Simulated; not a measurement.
Rb₂MoS₄: 33S NMR of the central transition

Cell: a diffraction structure from the COD, its atoms then relaxed with PBE in this cell.

Space group Pnma (No. 62); a = 9.6596, b = 7.0354, c = 12.4360 Å.

| site | Wyckoff | site symmetry | x | y | z |
| --- | --- | --- | --- | --- | --- |
| Rb1 | 4c | .m. | 0.4621 | 0.7500 | 0.6661 |
| Rb5 | 4c | .m. | 0.1567 | 0.7500 | 0.3939 |
| Mo | 4c | .m. | 0.7467 | 0.7500 | 0.4249 |
| S13 | 4c | .m. | 0.5220 | 0.7500 | 0.3937 |
| S17 | 4c | .m. | 0.7906 | 0.7500 | 0.5981 |
| S21 | 8d | 1 | 0.8411 | 0.4981 | 0.3522 |

One atom of each set is listed.

Computed with an electronic-structure code: DFT, r2SCAN, plane waves and PAW, scalar-relativistic, 500 eV cutoff, Γ-centred 3×4×3 k-points, Fermi–Dirac smearing 0.02 eV.

33S has I = 3/2 and Q = -69.40 mb (Pyykkö 2018); at 14.1 T its Larmor frequency is ν₀ = 46.1 MHz. Only the quadrupole interaction is simulated: positions count from each site's isotropic chemical shift, and J coupling is left out, as are shift anisotropy and dipolar coupling, which fast spinning averages.

Task: Simulate the second-order pattern (fast magic-angle spinning, Gaussian broadening 0.6 kHz) of site S13 (1 Mo at 2.20 Å).

Result: The calculation gives C_Q = -2.92 MHz and η = 0.00, so ν_Q = 1.46 MHz and the centre of gravity lies at -100 ppm (-4.62 kHz).

offset (kHz), height and a bar:
```
   -12.01          0 
   -11.66          2 #
   -11.30          5 #
   -10.95          6 ##
   -10.60          6 ##
   -10.24          6 ##
    -9.89          6 ##
    -9.54          6 ##
    -9.18          7 ##
    -8.83          7 ##
    -8.47          7 ##
    -8.12          7 ##
    -7.77         12 ####
    -7.41         45 #############
    -7.06         82 ########################
    -6.70         70 #####################
    -6.35         54 ################
    -6.00         47 ##############
    -5.64         44 #############
    -5.29         42 #############
    -4.93         42 ############
    -4.58         42 ############
    -4.23         42 #############
    -3.87         44 #############
    -3.52         46 ##############
    -3.16         49 ###############
    -2.81         55 #################
    -2.46         67 ####################
    -2.10         92 ############################
    -1.75        100 ##############################
    -1.40         40 ############
    -1.04          4 #
```

At S13 V_zz points along its bond to Mo (within 1°).

Without spin–orbit coupling (the program notes it for Mo) the gradients can shift by some per cent, and by up to a factor of two, as the program warns.

The run took 5.7 min of wall time (5.7 min of CPU time) and 2.4 GiB at its peak, on 1 thread of Arm Neoverse V1 (aarch64; 8 cores open to the job, memory cap 3.0 GiB, no GPU), a shared host with a load of 1.1 a core.
